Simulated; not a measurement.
# Os-Pt-Os stack of (100) layers: lattice stability ahead of a resistivity run, part 2 of 3

Question: is the lattice of Os-Pt-Os stack of (100) layers stable, and if so, what are its coupling constant and resistivity?

DFT PBE, scalar-relativistic, plane waves, PAW; PAW set soft_1.

So far: The structure; Relaxation.

**3. Tight relaxation**

No force is left; the cell is relaxed once more with another smearing and tight thresholds.

The input, input.yaml:

```yaml
crystal:
  lattice:
    - [2.615561927, 0.0, 0.0]
    - [0.0, 2.615561927, 0.0]
    - [0.0, 0.0, 31.6399998672]
  atoms:
    - { symbol: Os, position: [0.0, 0.0, 0.1704791667] }
    - { symbol: Pt, position: [0.5, 0.5, 0.2357774978] }
    - { symbol: Os, position: [0.0, 0.0, 0.301075829] }
  periodic: [true, true, false]
kpoints:
  mp_grid: { grid: [12, 12, 1] }
hamiltonian:
  xc: pbe
  pseudopotentials: { kind: paw, paw: { folder: soft_1 } }
scf:
  occupations: { method: methfessel_paxton, width: 0.2 }
output:
  forces: true
  stress: true
  eigenvalues: true
relax:
  adjacent_minimum: "off"
  f_tol: 0.001
  max_steps: 60
  cell: { stress_2d_tol: 0.002 }
```

Launch:

```
$ dft run input.yaml --threads 4 --pin off --max-ram 20480MiB --backend cpu --events-out ev --progress --plain --runs-dir out
```

Numbers of over 12 decimals in the logs are rounded to 6 here.

What it wrote:

```text
[the first part of the log is left out]
  E_vxc        = -758.243058  (∫ρ·V_xc dr)
  E_paw        = -27579.067009  (= ΣΔE_a)
  E_vpaw       = -818.373425  (= ΣTr[D̂ρ^β])
  E_aug_tail   = 0.002066  (compensation charges beyond the density's cutoff)
  E_ewald      = 92590.973241
  E_smearing   = -0.002807  (= −TS)
  E_closure    = -0.000000  (closes the sum)
  Σ components = -35292.427887   (vs F -35292.427887, Δ=0.00e0)
[...]
--- 2D stress c σ (N/m, compression-positive) ---
        0.000015       0.000000       0.000000
        0.000000       0.000015       0.000000
        0.000000       0.000000       0.000000
  P = ½ c Tr σ = 0.0000 N/m
--- Band table (eV; the first three rows and the last of 28) ---
[...]
--- Relaxed structure (6 steps of the walk, 6 accepted, 2 SCFs on fresh bases) ---
[...]
cell:  # Å, volume = 214.2326 Å³
    - [2.602103, 0, 0.0]
    - [0, 2.602103, 0.0]
    - [0.0, 0.0, 31.6399998672]
  atoms:
    - { symbol: Os, position: [0, 0, 0.169616] }
    - { symbol: Pt, position: [0.5, 0.5, 0.235777] }
    - { symbol: Os, position: [0, 0, 0.301939] }
```

It took 30 s on 4 threads of Arm Neoverse V1, shared host; peak memory 0.61 GiB; 1.9 min of CPU time.

The steps of the relaxation:

| step | energy less that of the first step (eV) | largest force component (eV/Å) | volume (Å³) |
| --- | --- | --- | --- |
| 1 | 0.0000 | 0.0928 | 216.45 |
| 2 | -0.0050 | 0.0415 | 214.22 |
| 3 | -0.0050 | 0.0300 | 213.94 |
| 4 | -0.0052 | 0.0004 | 214.25 |
| 5 | -0.0052 | 0.0000 | 214.23 |
| 6 | -0.0048 | 0.0001 | 214.23 |
| 7 | -0.0048 | 0.0000 | 214.23 |
| 8 | -0.0048 | 0.0000 | 214.23 |

The log counts 2 steps on a newly chosen plane-wave basis, not all of them marked here; energy and pressure can jump at such steps.

| cell as run | before | after | change |
| --- | --- | --- | --- |
| a (Å) | 2.616 | 2.602 | -0.5 % |
| b (Å) | 2.616 | 2.602 | -0.5 % |

The atoms that moved most (Å, along periodic axes as changes of fractional coordinates times the final cell, across vacuum about the mean position):

| atom | dx | dy | dz | length |
| --- | --- | --- | --- | --- |
| Os3 | 0.000 | 0.000 | 0.027 | 0.027 |
| Os1 | 0.000 | 0.000 | -0.027 | 0.027 |

The relaxed structure:

```xyz
3
Lattice="2.6021 0.0000 0.0000 0.0000 2.6021 0.0000 0.0000 0.0000 31.6400" Properties=species:S:1:pos:R:3
Os    0.0000    0.0000    5.3667
Pt    1.3011    1.3011    7.4600
Os    0.0000    0.0000    9.5533
```

**4. Phonons by linear response: q 2×2×1, k 6×6×1**

Couplings are defined for a stable lattice alone, so phonons come first.

The input, input.yaml:

```yaml
crystal:
  lattice:
    - [2.6021033554, 0.0, 0.0]
    - [0.0, 2.6021033554, 0.0]
    - [0.0, 0.0, 31.6399998672]
  atoms:
    - { symbol: Os, position: [0.0, 0.0, 0.1696164383] }
    - { symbol: Pt, position: [0.5, 0.5, 0.2357774978] }
    - { symbol: Os, position: [0.0, 0.0, 0.3019385574] }
  periodic: [true, true, false]
kpoints:
  mp_grid: { grid: [6, 6, 1] }
hamiltonian:
  xc: pbe
  pseudopotentials: { kind: paw, paw: { folder: soft_1 } }
scf:
  occupations: { method: methfessel_paxton, width: 0.2 }
output:
  eigenvalues: true
phonons:
  method: dfpt
  qmesh: [2, 2, 1]
  temperatures: { t_max: 1000, t_step: 50 }
  qpath:
    path: [[0.0, 0.0, 0.0], [0.0, 0.5, 0.0], [0.5, 0.5, 0.0], [0.0, 0.0, 0.0]]
    npoints: 10
```

What it wrote:

```text
Warning: crystal.symmetry: narrowed to the stabiliser of the run's FFT grids — unitary ops 16 → 8. A phonons.method: dfpt run fills in the rows of the dynamical matrix that it does not solve by its symmetry operations, which is exact only for operations that map its FFT grids onto themselves: filled in by any other, the frequencies could depend on the order in which like atoms are typed, or, by more than the grids' own error, on where the crystal sits among the grids' points. Excluded: 8 operations. The run can therefore solve more perturbations, solve them on more k-points, or both, and cost more. [rest of the remark cut]
[...]
Crystal: 3 atoms, lattice volume = 214.233 Å³
Basis set: ecut = 420 eV, 4221 PW (Γ), exchange–correlation on 36×36×432 points (8 copies of the dense FFT grid, shifted against one another)
Bands: 30, of which v1, the nominal top of the filled ones, is band 25 counted from 1 (24 counted from 0)
Symmetry: 16 space group operations
k-points: 10 of 36 (irreducible under 8 space group operations)
[...]
SCF iter   1: F=—  HF=-35294.144027 eV  |F-HF|=—  |Δ(HF+E_count)|=         —  Δρ=6.89e-2  dr2=2.78e1  ethr=3.10e-3  ⟨swp⟩=13.1  Hψ=2288  notcnv=0
[...]
SCF iter  13: F=-35292.127627 eV  HF=-35292.127627 eV  |F-HF|=3.06e-10  |Δ(HF+E_count)|=   1.09e-9  S|Δr|=    0.00e0  Δρ=4.69e-8  dr2=8.33e-12  ethr=1.00e-12  ⟨swp⟩=17.4  Hψ=2565  notcnv=0
SCF 1 converged in 13 iterations: F = -35292.127627 eV  dr2 = 8.33e-12
[...]
phonons: the bands overlap, so this run is a metal and interpolates without the dipole-dipole term. If the crystal is really an insulator or semiconductor, its LO-TO splitting is missing
NSCF: frozen V_eff on 10 k-points
WARN: eigensolver did not converge (k=9): 1 band(s) unlocked after 2 eigensolves, warm-restarted (20 sweeps on the last) at ethr=2.23e-12 eV (storage-precision floor; scheduled 1.00e-12 eV) (lowest unlocked band 29, counted from 0; max residual 5.27e-5 eV among the unlocked bands, 5.27e-5 eV over every band; other slots of this pass that fall short are told together in one closing line; warning suppressed until the next SCF loop or pass starts)
[...]
DFPT response loops at q = (0, 0, 0) (fractional): preconditioner auto → none (partly filled bands, converged f_vac=0.735); β = 0.50; Broyden in place of MSR1
[...]
SCF converged after 13 iterations
Stability not checked: this state was not tested for a lower state beside it, because cold or Methfessel-Paxton smearing, or corrected tetrahedra, fill the levels in a way that the test cannot read (fill_not_monotonic; see scf.lower_state_search)
Free energy (F): -35292.127627 eV
[...]
Internal energy: -35292.122911 eV  (E = F + TS)
E sigma→0 (E₀):  -35292.126448 eV
Entropy (-TS):   -0.004716 eV (-1.572 meV/atom)
Fermi energy:    -5.712019 eV
[...]
--- Band table (eV; the first three rows and the last of 10) ---
  k-point 0: bands = [... 21 lower, -8.3228, -6.5582, -6.4311, -5.3092, -5.3092, -4.9978, -4.2778, -4.2778, ... 1 higher]
  k-point 1: bands = [... 21 lower, -7.6680, -7.2559, -7.1431, -6.6503, -4.9752, -4.6512, -4.4132, -4.3809, ... 1 higher]
  k-point 2: bands = [... 21 lower, -7.8843, -7.3561, -5.9519, -5.8728, -5.7853, -5.4856, -4.4809, -4.4580, ... 1 higher]
  k-point 9: bands = [... 21 lower, -6.3958, -5.9244, -4.7124, -4.6176, -1.4165, -1.4156, -1.1008, -1.1008, ... 1 higher]
--- Phonons (Γ-DFPT): 6 representative perturbations + reference (Σ response iterations 32) ---
  ASR residual: 1.818e-4 → 0.000e0 eV/Å²; symmetrization residual: 7.819e-5 eV/Å²
  The last average, over the group as it would stand without the narrowing to the FFT grids, took up to 7.161e-6 eV/Å² of the zone centre's force constants
  ASR residual per site (eV/Å²): 1.67e-4 1.29e-4 1.82e-4
  Γ frequencies (cm⁻¹): 0.00 0.00 0.00 54.30 54.30 110.12 112.76 112.76 122.28
--- Phonons (arbitrary-q DFPT): 3 irreducible q on the 2×2×1 mesh ---
  q = [0.0000, 0.0000, 0.0000] (star 1, of the zone-centre solve; hermiticity 2.21e-5, symmetrization 8.34e-12, taken by the last average 1.01e-6): -0.00 -0.00 -0.00 54.30 54.30 110.12 112.76 112.76 122.28
  q = [0.0000, -0.5000, 0.0000] (star 2, 9 solved perturbations on 16 of 36 k-point pairs; hermiticity 3.10e-6, symmetrization 7.41e-10, taken by the last average 6.85e-7): -122.93 -119.23 -93.68 -62.60 -27.05 -12.00 71.41 133.04 229.67
  q = [-0.5000, -0.5000, 0.0000] (star 1, 6 solved perturbations in 78 linear systems a pass and spin channel, the states on 16 of 36 k-point pairs; hermiticity 7.59e-7, symmetrization 7.14e-10, taken by the last average 1.99e-7): -127.83 -96.97 -96.97 -60.63 -60.63 40.26 113.51 223.73 223.73
  sum rule: each row above includes the acoustic sum rule's correction from the zone centre's row sums; it moved no ω² by more than (0.51 cm⁻¹)²
  mesh force constants: q→R imaginary residual 6.44e-18; ASR residual 1.818e-4 → 0.000e0 eV/Å²; symmetrization residual 7.105e-15 eV/Å²
  interpolated dispersion: 31 rows × 9 modes
  density of states and harmonic sums: on the 24×24×1 q-mesh, interpolated from the force constants of a 2×2×1 supercell (no non-analytic term)
  largest difference from the sums on the solved wave vectors: F 8.61e-2 eV, S 1.01e-4 and C_V 1.64e-5 eV/K
  zero-point energy: 0.030932 eV/cell   skipped modes (ω ≤ 0): 433, of them read as no rigid motion or as one in doubt: 430 (4.821e0 modes/cell left out, lowest -127.83 cm⁻¹)   left out of the sums: 5.36e-1 of the cell's modes: C_V's classical limit lies that fraction below 3 k_B per atom; for a crystal, a wire or a layer, F and S can be off by more, and a phonons.interpolated_qmesh denser along its periods is the remedy for the sampling
```

Run time: 91 s. Hardware: 4 threads; peak memory 0.84 GiB.

In the SCF lines HF is the Harris–Foulkes energy and dr2 the Hartree energy of the density residual, in eV; the loop may stop once dr2 is under the threshold and the program's other checks hold. Hψ counts applications of the Hamiltonian.

This step gave:

| Property | Result |
| --- | --- |
| share of imaginary modes in the plain interpolation between solved wavevectors | 0.5341 |
| highest frequency, solved or plainly interpolated | 229.7 cm⁻¹ |

Solved on the 2×2×1 mesh alone; all other wavevectors are interpolated. The phonon branches at the labelled points (cm⁻¹):

| point | branch 1 | branch 2 | branch 3 | branch 4 | branch 5 | branch 6 | branch 7 | branch 8 | branch 9 |
| --- | --- | --- | --- | --- | --- | --- | --- | --- | --- |
| Γ | 0 | 0 | 0 | 54 | 54 | 110 | 113 | 113 | 122 |
| halfway | -82 | -54 | -52 | -35 | 39 | 50 | 90 | 125 | 177 |
| X | -123 | -119 | -94 | -63 | -27 | -12 | 71 | 133 | 230 |
| halfway | -124 | -111 | -79 | -69 | -42 | -34 | 122 | 166 | 227 |
| M | -128 | -97 | -97 | -61 | -61 | 40 | 114 | 224 | 224 |
| halfway | -91 | -73 | -73 | -64 | -31 | -21 | 121 | 171 | 172 |
| Γ | 0 | 0 | 0 | 54 | 54 | 110 | 113 | 113 | 122 |

The phonon branches as a text plot (rows in cm⁻¹):

```
    222 |            ************************
    207 |           *               ***      *****
    192 |         **              **              **
    178 |       **                                  ***
    163 |      *                 *
    148 |                      **                      **
    133 |    **   *************                          **
    118 |*********            ***********************************
    103 |*******            **                                ***
     88 |    ** ****                                       ***
     73 |           ********
     58 |*******                                              ***
     44 |  *********                   ******            *****
     29 |  ****   ***               ***      ***         **
     14 | *          **                                **     **
     -1 |*           ****                                     ***
    -16 | *            *****      **            **  ***    *****
    -31 |  *******       *********                *****  **
    -46 |    *****            ********          ****     *****
    -61 |      *************** **     *******************
    -76 |       *****            *****              ***
    -91 |         ***************   *******************
   -105 |           ***          ******           **
   -120 |            *****************************
         Γ               X               M                      Γ
```

Lowest modes at the softest wavevector of the mesh. The modes at q = (0.500, 0.500, 0.000) (shares of kinetic energy by element, %) (negative means imaginary):

| mode | frequency (cm⁻¹) | Os % | Pt % |
| --- | --- | --- | --- |
| 1 | -127.8 | 100 | 0 |
| 2 | -97.0 | 100 | 0 |
| 3 | -97.0 | 100 | 0 |
| 4 | -60.6 | 100 | 0 |
| 5 | -60.6 | 100 | 0 |
| 6 | 40.3 | 100 | 0 |

Displacements in mode 1 (-127.8 cm⁻¹), the largest set to 1, in the home cell:
```
Os1  0.00  0.00  1.00
Pt2  0.00  0.00  0.00
Os3  0.00  0.00 -1.00
```

Displacements in mode 6 (40.3 cm⁻¹), the largest set to 1, in the home cell:
```
Os1 0.00 0.00 1.00
Pt2 0.00 0.00 0.00
Os3 0.00 0.00 1.00
```

Among the solved wavevectors the lowest mode, translations apart, is -128 cm⁻¹, imaginary.

**5. Lattice stability: q 3×3×1, k 9×9×1**

An imaginary mode on so few k-points may come from the sampling, so the phonons are repeated with another q and k mesh.

Edit input.yaml of step 4 so:

```diff
@@ -11,3 +11,3 @@
 kpoints:
-  mp_grid: { grid: [6, 6, 1] }
+  mp_grid: { grid: [9, 9, 1] }
 hamiltonian:
@@ -21,3 +21,3 @@
   method: dfpt
-  qmesh: [2, 2, 1]
+  qmesh: [3, 3, 1]
   temperatures: { t_max: 1000, t_step: 50 }
```

What it wrote:

```text
[...]
Crystal: 3 atoms, lattice volume = 214.233 Å³
Basis set: ecut = 420 eV, 4221 PW (Γ), exchange–correlation on 36×36×432 points (8 copies of the dense FFT grid, shifted against one another)
Bands: 30, of which v1, the nominal top of the filled ones, is band 25 counted from 1 (24 counted from 0)
Symmetry: 16 space group operations
k-points: 15 of 81 (irreducible under 8 space group operations)
[...]
SCF iter   1: F=—  HF=-35294.383228 eV  |F-HF|=—  |Δ(HF+E_count)|=         —  Δρ=6.79e-2  dr2=2.68e1  ethr=3.10e-3  ⟨swp⟩=12.1  Hψ=3370  notcnv=0
[...]
SCF iter  13: F=-35292.354387 eV  HF=-35292.354387 eV  |F-HF|=8.73e-11  |Δ(HF+E_count)|=  3.64e-10  S|Δr|=    0.00e0  Δρ=5.67e-8  dr2=7.95e-12  ethr=1.00e-12  ⟨swp⟩=17.1  Hψ=3906  notcnv=0
SCF 1 converged in 13 iterations: F = -35292.354387 eV  dr2 = 7.95e-12
[...]
SCF converged after 13 iterations
[...]
Free energy (F): -35292.354387 eV
[...]
Internal energy: -35292.340613 eV  (E = F + TS)
E sigma→0 (E₀):  -35292.350944 eV
Entropy (-TS):   -0.013774 eV (-4.591 meV/atom)
Fermi energy:    -5.689675 eV
[...]
--- Band table (eV; the first three rows and the last of 15) ---
  k-point 0: bands = [... 21 lower, -8.3270, -6.5631, -6.3859, -5.2998, -5.2998, -4.9847, -4.2594, -4.2594, ... 1 higher]
  k-point 1: bands = [... 21 lower, -7.7020, -6.9789, -6.8204, -6.2280, -5.0918, -4.7857, -4.3973, -3.9247, ... 1 higher]
  k-point 2: bands = [... 21 lower, -8.0210, -7.6357, -7.0453, -6.5101, -5.0386, -4.9200, -4.6320, -4.1781, ... 1 higher]
  k-point 14: bands = [... 21 lower, -6.3348, -5.7268, -5.0708, -4.8485, -2.6013, -2.1677, -1.9356, 0.2609, ... 1 higher]
[...]
ASR residual: 1.621e-4 → 0.000e0 eV/Å²; symmetrization residual: 2.578e-5 eV/Å²
[...]
ASR residual per site (eV/Å²): 8.65e-5 1.62e-4 8.15e-5
  Γ frequencies (cm⁻¹): 0.00 0.00 0.00 58.41 58.41 105.92 116.74 116.74 130.60
--- Phonons (arbitrary-q DFPT): 3 irreducible q on the 3×3×1 mesh ---
[...]
interpolated dispersion: 31 rows × 9 modes
[...]
```

Run time: 3.8 min. Hardware: 4 threads; peak memory 1.5 GiB.

Numbers from this step:

- share of imaginary modes in the plain interpolation between solved wavevectors: 0.263
- highest frequency, solved or plainly interpolated: 225.5 cm⁻¹

Solved on the 3×3×1 mesh alone; all other wavevectors are interpolated. The phonon branches at the labelled points (cm⁻¹):

| point | branch 1 | branch 2 | branch 3 | branch 4 | branch 5 | branch 6 | branch 7 | branch 8 | branch 9 |
| --- | --- | --- | --- | --- | --- | --- | --- | --- | --- |
| Γ | 0 | 0 | 0 | 58 | 58 | 106 | 117 | 117 | 131 |
| halfway | -52 | -46 | 48 | 58 | 88 | 90 | 101 | 123 | 175 |
| X | -95 | -56 | 34 | 49 | 79 | 93 | 100 | 127 | 226 |
| halfway | -93 | -55 | -32 | 11 | 108 | 116 | 124 | 165 | 222 |
| M | -89 | -89 | -20 | -20 | 94 | 133 | 142 | 218 | 218 |
| halfway | -75 | -74 | -26 | 62 | 100 | 111 | 124 | 168 | 173 |
| Γ | 0 | 0 | 0 | 58 | 58 | 106 | 117 | 117 | 131 |

The phonon branches as a text plot (rows in cm⁻¹):

```
    219 |            ************************
    205 |           *                 *      *****
    192 |         **                **          ****
    179 |       **                **              *****
    165 |                        *                  ***
    152 |      *                                       **
    139 |    **                **   ************         **
    125 |**********************  ********  **********************
    112 |****                 ****                *****       ***
     99 | *********************   ****************  ************
     85 |      *************                               ***
     72 |  ****                                               **
     58 |***********                            *******  *****  *
     45 |  **  *************                 ***       **     **
     32 | *          *********                           **   **
     18 |                     ***          **              *****
      5 |*                       *                              *
     -8 | ***                 *   ****                     ***
    -22 | *****                   *********         ***       **
    -35 |    ***               ***         **            **
    -49 |       *******     ***  *           ***  **     **
    -62 |         **   *****      **            **     **
    -75 |           *               **       **********
    -89 |            *******************************
         Γ               X               M                      Γ
```

Lowest modes at the softest wavevector of the mesh. The modes at q = (-0.333, -0.333, 0.000) (shares of kinetic energy by element, %) (negative means imaginary):

| mode | frequency (cm⁻¹) | Os % | Pt % |
| --- | --- | --- | --- |
| 1 | -86.1 | 100 | 0 |
| 2 | -69.3 | 100 | 0 |
| 3 | -66.0 | 97 | 3 |
| 4 | 60.6 | 65 | 35 |
| 5 | 105.9 | 50 | 50 |
| 6 | 119.9 | 84 | 16 |

Displacements in mode 1 (-86.1 cm⁻¹), the largest set to 1, in the home cell (x, y, z of the real part, then of the imaginary part):
```
Os1  1.00 -1.00  0.00  0.00  0.00  0.00
Pt2 -0.02  0.02  0.00 -0.03  0.03  0.00
Os3  1.00 -1.00  0.00  0.00  0.00  0.00
```

Displacements in mode 6 (119.9 cm⁻¹), the largest set to 1, in the home cell (x, y, z of the real part, then of the imaginary part):
```
Os1 -0.03 -0.03  0.99 -0.28 -0.28 -0.12
Pt2  0.00  0.00  0.39  0.00  0.00  0.52
Os3  0.03  0.03  0.99  0.28  0.28 -0.12
```

The modes has structure finer than the step of the table below, so its rows give means over 10 cm⁻¹, whole bins alone (the curve runs from -105 to 242 cm⁻¹). Peaks (cm⁻¹: height): Os -89.7: 0.0520, -63.5: 0.0382, -54.8: 0.0429, -33.0: 0.0259, 45.5: 0.0540, 102.2: 0.0813, 124.0: 0.0599; Pt -54.8: 0.0093, 100.0: 0.0306, 124.0: 0.0680, 167.6: 0.0142, 220.0: 0.0340.

Phonopy on the run's constants, 21x21x1 mesh, Gaussian sigma 2.5 cm⁻¹. Table of modes by wavenumber; means over each step; values in 1/cm⁻¹/cell:

| wavenumber (cm⁻¹) | Os | Pt |
| --- | --- | --- |
| -90 | 0.0430 | 1.9e-4 |
| -80 | 0.0255 | 1.6e-4 |
| -70 | 0.0305 | 6.9e-4 |
| -60 | 0.0342 | 0.00429 |
| -50 | 0.0323 | 0.00552 |
| -40 | 0.0171 | 0.00225 |
| -30 | 0.0179 | 0.00177 |
| -20 | 0.00651 | 0.00129 |
| -10 | 0.00507 | 0.00109 |
| 0 | 0.00199 | 4.6e-4 |
| 10 | 0.00729 | 4.6e-4 |
| 20 | 0.0116 | 0.00134 |
| 30 | 0.0184 | 0.00154 |
| 40 | 0.0333 | 0.00363 |
| 50 | 0.0428 | 0.00633 |
| 60 | 0.0278 | 0.00683 |
| 70 | 0.00398 | 9.1e-4 |
| 80 | 0.00578 | 0.00531 |
| 90 | 0.0289 | 0.0123 |
| 100 | 0.0702 | 0.0256 |
| 110 | 0.0394 | 0.0179 |
| 120 | 0.0462 | 0.0412 |
| 130 | 0.0319 | 0.0285 |
| 140 | 0.00758 | 0.00900 |
| 150 | 9.9e-4 | 0.0103 |
| 160 | 3.3e-4 | 0.00845 |
| 170 | 6.2e-4 | 0.0104 |
| 180 | 3.9e-4 | 0.0110 |
| 190 | 4.6e-4 | 0.0115 |
| 200 | 5.5e-4 | 0.0157 |
| 210 | 5.6e-4 | 0.0214 |
| 220 | 6.4e-4 | 0.0289 |
| 230 | 8.7e-5 | 0.00368 |

No LO-TO term; unit eigenvectors of the mass-weighted matrix. Modes at Γ, with each element's share of the kinetic energy:

| mode | frequency (cm⁻¹) | symmetry | Os % | Pt % |
| --- | --- | --- | --- | --- |
| 1 | 0.0 | unnamed | 66 | 34 |
| 2 | 0.0 | unnamed | 66 | 34 |
| 3 | 0.0 | unnamed | 66 | 34 |
| 4 | 58.4 | Eg | 100 | 0 |
| 5 | 58.4 | Eg | 100 | 0 |
| 6 | 105.9 | A1g | 100 | 0 |
| 7 | 116.7 | Eu | 34 | 66 |
| 8 | 116.7 | Eu | 34 | 66 |
| 9 | 130.6 | A2u | 34 | 66 |

Displacements in mode 5 (58.4 cm⁻¹), the largest set to 1:
```
Os1  1.00  0.15  0.00
Pt2  0.00  0.00  0.00
Os3 -1.00 -0.15  0.00
```

Displacements in mode 8 (116.7 cm⁻¹), the largest set to 1:
```
Os1 -0.51  0.04  0.00
Pt2  1.00 -0.07  0.00
Os3 -0.51  0.04  0.00
```

Among the solved wavevectors the lowest mode, translations apart, is -86.1 cm⁻¹, imaginary.

(Part 2 of 3 ends here.)

[Logs are printed without paths, hosts, clocks, repeated set-up lines and the standing remarks that a program may print on its own settings, such as how far it seeks lower states.]

[Hosts, paths, dates, database ids (printed as entryN), source tags and the programs' standing remarks are cut or masked in the printed files.]
